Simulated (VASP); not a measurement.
# BeTe: convergence, relaxation of the cell

BeTe, F-43m (no. 216), 2 atoms in the cell. RSCAN; PAW potentials Te, Be (PBE set). VASP 6.6.1. The cell is changed on purpose: volume scaled by 0.95.

Wanted: cell volume within 0.2 %; lattice lengths within 0.1 %; shortest distances from each atom, periodic images included within 0.005 Å.

What the run is for: cell.

Caution: several EDIFFG values stop at the same step here, so the series hardly tests them.

The series start from Plane-wave cutoff (eV): 380; k-point mesh: 6 × 6 × 6; Relaxation passes: 2; Ionic threshold (EDIFFG): -0.005; Electronic threshold (eV): 1e-6; Precision mode (PREC): Accurate; Relaxation algorithm: IBRION=2 POTIM=0.5. Each series keeps the choices made before it, and each single choice may use up half of a tolerance. Times cover all steps of a run.

## Plane-wave cutoff (eV)

| Plane-wave cutoff (eV) | Cell volume (Å³) | Lattice lengths, largest deviation against the largest value | Shortest distances from each atom, periodic images included, largest deviation (Å) |
|---|---|---|---|
| 250 | 45.27 | 0.0095 % | 0.0002 |
| 290 | 45.3 | 0.0087 % | 0.0002 |
| 320 | 45.28 | 0.0067 % | 0.0002 |
| 380 | 45.27 | 0.0073 % | 0.0002 |
| 440 | 45.27 | 0.0085 % | 0.0002 |
| 520 | 45.29 | 0.002 % | 0.0001 |
| 650 (reference) | 45.28 | 0 % | 0.0000 |

Chosen: 250, the loosest value from which every tighter one stays within half of the tolerance.

## k-point mesh

| k-point mesh | Cell volume (Å³) | Lattice lengths, largest deviation against the largest value | Shortest distances from each atom, periodic images included, largest deviation (Å) |
|---|---|---|---|
| 3 × 3 × 3 | 46.46 | 0.93 % | 0.0228 |
| 4 × 4 × 4 | 45.57 | 0.29 % | 0.0070 |
| 5 × 5 × 5 | 45.34 | 0.11 % | 0.0028 |
| 6 × 6 × 6 | 45.27 | 0.065 % | 0.0016 |
| 7 × 7 × 7 | 45.19 | 0.0067 % | 0.0002 |
| 9 × 9 × 9 (reference) | 45.18 | 0 % | 0.0000 |

Chosen: 7 × 7 × 7.

## Relaxation passes

| Relaxation passes | Cell volume (Å³) | Lattice lengths, largest deviation against the largest value | Shortest distances from each atom, periodic images included, largest deviation (Å) | Time (s) |
|---|---|---|---|---|
| 1 | 45.19 | 0 % | 0.0000 | 80 |
| 2 | 45.19 | 0 % | 0.0000 | 98 |
| 3 (reference) | 45.19 | 0 % | 0.0000 | 121 |

Chosen: 1.

## Ionic threshold (EDIFFG)

| Ionic threshold (EDIFFG) | Cell volume (Å³) | Lattice lengths, largest deviation against the largest value | Shortest distances from each atom, periodic images included, largest deviation (Å) | Time (s) |
|---|---|---|---|---|
| -0.05 | 45.18 | 0.02 % | 0.0005 | 68 |
| -0.02 | 45.18 | 0.02 % | 0.0005 | 65 |
| -0.01 | 45.18 | 0.02 % | 0.0005 | 67 |
| -0.005 | 45.19 | 0.009 % | 0.0002 | 80 |
| -0.002 (reference) | 45.2 | 0 % | 0.0000 | 92 |

Chosen: -0.05.

The chosen run and the next tighter one took the same steps, so the threshold itself isn't tested here.

## Electronic threshold (eV)

| Electronic threshold (eV) | Cell volume (Å³) | Lattice lengths, largest deviation against the largest value | Shortest distances from each atom, periodic images included, largest deviation (Å) | Time (s) |
|---|---|---|---|---|
| 0.0001 | 45.12 | 0.042 % | 0.0010 | 44 |
| 1e-5 | 45.12 | 0.044 % | 0.0011 | 49 |
| 1e-6 | 45.18 | 0 % | 0.0000 | 68 |
| 1e-7 (reference) | 45.18 | 0 % | 0.0000 | 88 |

Chosen: 1e-6.

## Precision mode (PREC)

| Precision mode (PREC) | Cell volume (Å³) | Lattice lengths, largest deviation against the largest value | Shortest distances from each atom, periodic images included, largest deviation (Å) | Time (s) |
|---|---|---|---|---|
| Normal | 45.18 | 0.001 % | 0.0000 | 43 |
| Accurate (reference) | 45.18 | 0 % | 0.0000 | 68 |

Chosen: Normal.

## Relaxation algorithm

| Relaxation algorithm | Cell volume (Å³) | Lattice lengths, largest deviation against the largest value | Shortest distances from each atom, periodic images included, largest deviation (Å) | Time (s) |
|---|---|---|---|---|
| IBRION=2 POTIM=0.5 | 45.18 | 0 % | 0.0000 | 43 |
| IBRION=2 POTIM=0.2 | 45.24 | 0.044 % | 0.0011 | 63 |
| IBRION=1 POTIM=0.5 | 45.35 | 0.13 % | 0.0032 | 41 |
| IBRION=1 POTIM=0.2 | 45.01 | 0.12 % | 0.0030 | 38 |

Chosen: IBRION=2 POTIM=0.5; no other choice that stays within half of the tolerance saves 30 % of the time.

## All choices together

| Input | Cell volume (Å³) | Lattice lengths, largest deviation against the largest value | Shortest distances from each atom, periodic images included, largest deviation (Å) |
|---|---|---|---|
| the program's defaults (naive) | 45.49 | 0.17 % | 0.0042 |
| chosen settings | 45.18 | 0.059 % | 0.0014 |
| reference settings throughout | 45.26 | 0 % | 0.0000 |

The tolerance is met.

Values of the reference run: Lattice lengths: 4, 4, 4 Å; Shortest distances from each atom, periodic images included: 2.45, 2.45, 2.45, 2.45, 2.45, 2.45, 2.45, 2.45 Å.

## The input

INCAR.step1:
```
SYSTEM = BeTe
METAGGA = RSCAN
ISMEAR = 0
SIGMA = 0.03
LWAVE = .False.
LCHARG = .False.
NSW = 80
PREC = Normal
LASPH = .True.
LREAL = .False.
ALGO = Normal
EDIFF = 1E-6
NELM = 120
GGA_COMPAT = .False.
IBRION = 2
ISIF = 3
EDIFFG = -0.05
NELMIN = 4
ENCUT = 250
EFERMI = MIDGAP
LMIXTAU = .True.
POTIM = 0.5
```

INCAR.step2, as INCAR.step1 but for:
```
- NSW = 80
- IBRION = 2
- ISIF = 3
- EDIFFG = -0.05
- NELMIN = 4
- POTIM = 0.5
+ ISIF = 2
```

KPOINTS:
```
Automatic mesh
0
Gamma
  7 7 7
  0 0 0
```

POSCAR.step1:
```
BeTe
1.0
    0.0000000000      2.7230417758      2.7230417758
    2.7230417758      0.0000000000      2.7230417758
    2.7230417758      2.7230417758      0.0000000000
Te Be
1 1
Direct
    0.7500000000      0.7500000000      0.7500000000
    0.0000000000      0.0000000000      0.0000000000
```

Commands (each step's output is kept before the next begins):
```
cat potpaw_PBE.64/Te/POTCAR potpaw_PBE.64/Be/POTCAR > POTCAR
cp INCAR.step1 INCAR
cp POSCAR.step1 POSCAR
mpirun -np 1 vasp_std > vasp.out
cp CONTCAR POSCAR
cp INCAR.step2 INCAR
mpirun -np 1 vasp_std > vasp.out
```

The chosen input took VASP 6.6.1 43 s on 1 core (Intel Xeon Platinum 8375C @ 2.90GHz (Ice Lake)), a shared host.
